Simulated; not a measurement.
Theory: DFT PBE, scalar-relativistic, plane waves, PAW, and for the lanthanide a 4f-in-core norm-conserving potential. All cells share a 660 eV cutoff and Γ-centred k meshes spaced at most about 0.3 Å⁻¹ (about 0.25 or finer for metals, 2π included). No spin polarisation in the final relaxations.

These are static total energies at zero pressure. All come from trial cells, and lower structures may exist.

Task: Order these relaxed structures of SrPrI by energy, lowest first, with the energy over the lowest of them.
A. Space group P-6m2 (No. 187), hexagonal, a = 5.662 Å, c = 4.286 Å. Sr is surrounded by 6 I at 3.91 Å, 6 Pr at 3.91 Å and 2 Sr at 4.29 Å; around Pr lie 3 I at 3.27 Å, 6 Sr at 3.91 Å and 2 Pr at 4.29 Å; I has 3 Pr at 3.27 Å, 6 Sr at 3.91 Å and 2 I at 4.29 Å.
B. Space group P6_3/mmc (No. 194), hexagonal, a = 6.173 Å, c = 6.820 Å. Sr is surrounded by 5 I at 3.41–3.56 Å and 6 Pr at 3.95 Å; Pr is surrounded by 2 Pr at 3.41 Å, 6 I at 3.95 Å and 6 Sr at 3.95 Å; I has 5 Sr at 3.41–3.56 Å and 6 Pr at 3.95 Å.
C. Space group P-6m2 (No. 187), hexagonal, a = 5.826 Å, c = 4.128 Å. Sr has 3 I at 3.36 Å, 6 Pr at 3.95 Å and 2 Sr at 4.13 Å; Pr has 6 Sr at 3.95 Å, 6 I at 3.95 Å and 2 Pr at 4.13 Å; I is surrounded by 3 Sr at 3.36 Å, 6 Pr at 3.95 Å and 2 I at 4.13 Å.
D. Space group P4/nmm (No. 129), tetragonal, a = 5.290 Å, c = 10.494 Å. Sr has 4 I at 3.31 Å and 4 Pr at 4.19 Å; Pr is surrounded by 4 Pr at 3.74 Å and 4 Sr at 4.19 Å; I has 4 Sr at 3.31 Å and 4 I at 3.74 Å.

Result: D (0 meV/atom), A (48 meV/atom), B (133 meV/atom), C (200 meV/atom). Forms: D P4/nmm; A P-6m2; B P6_3/mmc; C P-6m2. Counting I atoms around Pr and Sr (those within 1.25 times the shortest such distance or 1.15 times the sum of covalent radii, 1.27 where that leaves under three; a plus sign parts nearer from farther groups; the shortest distance is added where it exceeds 1.18 times the sum of covalent radii): D has Sr 4, Pr 2+8 from 5.2 Å; A has Sr 6, Pr 3; B has Sr 5, Pr 6; C has Sr 3, Pr 6.

Spin–orbit coupling, which can matter for I, is left out. Cells relaxed within their symmetry can be saddle points. Some structure types and database cells were kept out of the candidates from the start, so a known form may be missing.

The lanthanide is trivalent by construction, without f bands, f moments or other valences.

Time and hardware: 4 of the runs behind this (PBE cell relaxation; inputs of 3 to 6 atoms) needed 7.2 to 19 min of wall time each, on one thread of Intel Xeon at 2.5 GHz (Skylake/Cascade Lake). Launch command: `dft run input.yaml --threads 1 --pin off --max-ram 2560MiB --backend cpu --events-out ev --progress --plain --runs-dir out`. The hosts were shared, and the program was a development build.
